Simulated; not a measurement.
**Mg3TiN: competing structures**

Method: DFT PBE, scalar-relativistic, plane waves, PAW. All cells share a 420 eV cutoff and Γ-centred k meshes spaced at most about 0.3 Å⁻¹ (about 0.25 or finer for metals, 2π included). Spin is collinear.

Energies over the elements count from the elements' standard structures at the same level (N₂ as a molecule), with no fitted energy shifts.

These are static total energies at zero pressure. Only the structures computed here compete, so a lower one can exist. The magnetic state reached may not be the lowest.

Invented guesses were relaxed alike, and ends that match in structure, energy and magnetic state were merged. ΔE counts from the first row. Coordination counts Mg or Ti atoms around N (for each partner element, those within 1.25 times its shortest distance or 1.15 times the sum of covalent radii, where it is the nearest in units of that sum or under 1.3; the shortest distance is added where it is long for a bond). The ends were matched against large subsets of the Crystallography Open Database and the Materials Project, so a missing match doesn't prove that a structure is unreported.

| # | reached from | type and space group | atoms | Å³/atom | coordination | ΔE (meV/atom) | gap on mesh (eV) | moments | in databases |
| --- | --- | --- | --- | --- | --- | --- | --- | --- | --- |
| 1 | TlNiF3 type (Pm-3m) | antiperovskite, Pm-3m (No. 221) | 5 | 16.7 | N 6 | 0 | 0.00 | parallel, 0.9 μB | no match |
| 2 | random cell | P4/mmm (No. 123) | 5 | 28.6 | N 2 | 942 | 0.00 | parallel, 1.5 μB | no match |
| 3 | RbCuBr3 type (Pm-3m) | antiperovskite, Pm-3m (No. 221) | 5 | 34.7 | N 12 from 3.9 Å | 1757 | 0.00 | opposed, unequal moments (Ti +1.8, N -2.4 μB) | no match |

The lowest: Space group Pm-3m (No. 221), cubic, a = 4.372 Å. Mg is surrounded by 2 N at 2.19 Å, 4 Ti at 3.09 Å and 8 Mg at 3.09 Å; Ti has 12 Mg at 3.09 Å; N is surrounded by 6 Mg at 2.19 Å. Its energy over the elements is +0.15 eV/atom. The separate elements lie lower, so it is unstable against them. An observed structure of this formula, if there is one, may be missing.

```
Mg Ti N
1.0
     4.37178    0.00000    0.00000
     0.00000    4.37178    0.00000
     0.00000    0.00000    4.37178
Mg Ti N
3 1 1
Direct
  0.00000 0.00000 0.50000
  0.50000 0.00000 0.00000
  0.00000 0.50000 0.00000
  0.50000 0.50000 0.50000
  0.00000 0.00000 0.00000
```

The second: Space group P4/mmm (No. 123), tetragonal, a = 3.861 Å, c = 9.596 Å. Mg on a site of symmetry 4/mmm has 4 Ti at 2.73 Å; Mg on a site of symmetry 4mm has 1 N at 1.94 Å and 1 Ti at 2.86 Å; around Ti lie 6 Mg at 2.73–2.86 Å; around N lie 2 Mg at 1.94 Å. Counting Mg or Ti atoms around N, the first has N 6 and the second has N 2. Cells relaxed within their symmetry can be saddle points. Some types were kept out of the candidates beforehand, so the set may lack a known form.
